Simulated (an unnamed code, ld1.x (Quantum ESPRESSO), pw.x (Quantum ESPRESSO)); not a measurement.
# titanium: does the TM potential hold in the solid?

ld1.x (Quantum ESPRESSO) 7.5 input, shortened:

```
&input
   title='Ti', zed=22., rel=1, dft='PBESOL', iswitch=3,
   config='[Ar] 3d2 4s1.5 4p0'
 /
 &inputp
   pseudotype=2, tm=.true., lloc=0,
   nlcc=.false.
 /
3
4P  2  1   0.00   0.00  2.95  2.95  0.0
3D  3  2   2.00   0.00  2.30  2.30  0.0
4S  1  0   1.50   0.00  2.30  2.30  0.0
 &test
   configts(1)='3d2 4s1.5 4p0'
 /
```

Crystal test: sc Ti in pw.x 7.5, no spin, 13³ k-points, Fermi–Dirac smearing 0.01 Ry, cutoffs 60/240 Ry. The reference is all-electron LAPW (unnamed code) with the same functional, mesh and smearing; V0 and B0 come from Birch–Murnaghan fits to the pressures at five volumes. Errors are pseudo minus all-electron; Δ is the rms difference of the E(V) curves that follow from these fits, minima aligned, over ±6 % about the mean V0. Mesh and smearing are coarse, so the numbers serve the comparison and aren't converged zero-temperature values; the lattice is a test structure that the element need not adopt.

```csv
V (Å³/atom),P all-electron (GPa),P pseudo (GPa)
16.796,4.20,15.43
17.238,1.76,12.47
17.680,-0.42,9.80
18.122,-2.37,7.38
18.564,-4.12,5.20
```

All-electron: a0 = 2.601 Å (V0 = 17.59 Å³/atom), B0 = 83.9 GPa.

Pseudopotential: mean pressure error (GPa): +10.25. The pressure does not cross zero within the volumes sampled, so no fit is given. The largest radius (2.95 bohr) exceeds half the bond length (2.46 bohr), so the spheres overlap, which is one possible source of error among others. This is a poor potential for the solid.

At the middle volume, how do free energy and pressure move when the wave cutoff is lowered (ecutrho kept at four times it)?

```json
{"cutoff (Ry)": "27", "shift of F (meV/atom)": "+3782.8", "shift of P (GPa)": "-109.09"}
{"cutoff (Ry)": "36", "shift of F (meV/atom)": "+404.4", "shift of P (GPa)": "-22.77"}
{"cutoff (Ry)": "48", "shift of F (meV/atom)": "+9.0", "shift of P (GPa)": "-1.02"}
```

The run at the middle volume (84 k-points, 10 iterations) took about 6.3 s on one core of a shared host (Neoverse-V1, 32 threads, 247 GiB, load 18).
